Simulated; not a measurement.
Single points with PBEsol, PAW, spin-restricted, at the geometries given.

Problem. Which of them gave these results: no gap, pressure -0.9 GPa, largest force 1.40 eV/Å, largest positive Bader charge +0.38 e?
A.
LaInSi (420 eV, 5×5×7 mesh on the cell that ran, as a rule the primitive one, fermi-dirac 0.0371 eV)
```
La In Si
1.0
     3.81450    6.60692    0.00000
    -3.81450    6.60692    0.00000
     0.00000    0.00000    4.71289
La In Si
3 3 3
Direct
  0.56823 0.43177 0.00000
  0.43177 0.00000 0.00000
  0.00000 0.56823 0.00000
  0.00000 0.00000 0.00000
  0.33330 0.33340 0.50000
  0.66670 0.66660 0.50000
  0.24280 0.75720 0.50000
  0.75720 0.00000 0.50000
  0.00000 0.24280 0.50000
```
B.
HgBiI (420 eV, 9×9×5 mesh on the cell that ran, as a rule the primitive one, fermi-dirac 0.1 eV)
```cif
data_structure
_symmetry_space_group_name_H-M 'P3m1'
_symmetry_Int_Tables_number 156
_cell_length_a 4.3190
_cell_length_b 4.3190
_cell_length_c 6.7925
_cell_angle_alpha 90.000
_cell_angle_beta 90.000
_cell_angle_gamma 120.000
_cell_volume 109.73
loop_
_atom_site_label
_atom_site_type_symbol
_atom_site_symmetry_multiplicity
_atom_site_Wyckoff_symbol
_atom_site_fract_x
_atom_site_fract_y
_atom_site_fract_z
_atom_site_occupancy
Hg1 Hg 1 a 0.00000 0.00000 0.42270 1
I1 I 1 c 0.66667 0.33333 0.72140 1
Bi1 Bi 1 b 0.33333 0.66667 0.00000 1
```
C.
Bi2B (420 eV, 9×9×9 mesh on the cell that ran, as a rule the primitive one, fermi-dirac 0.0153 eV)
```
Bi B
1.0
     0.00000    3.40960    3.40960
     3.40960    0.00000    3.40960
     3.40960    3.40960    0.00000
Bi B
2 1
Direct
  0.25000 0.25000 0.25000
  0.75000 0.75000 0.75000
  0.00000 0.00000 0.00000
```

Solution. B. The others gave LaInSi: no gap, -3.4 GPa; Bi2B: no gap, -5.3 GPa.

Origins: HgBiI, a known structure type with other elements, at an estimated volume; LaInSi, a known structure type with other elements, at an estimated volume; Bi2B, a known structure type with other elements, at an estimated volume. Caveats for one or more cells: many states at the Fermi level without spin polarisation, so a magnetic state may lie lower.

Time and hardware: 3 timed runs behind this (inputs of 3 to 9 atoms) took 12 to 96 s of wall time each, on one thread (processor not recorded). The program was a development build.
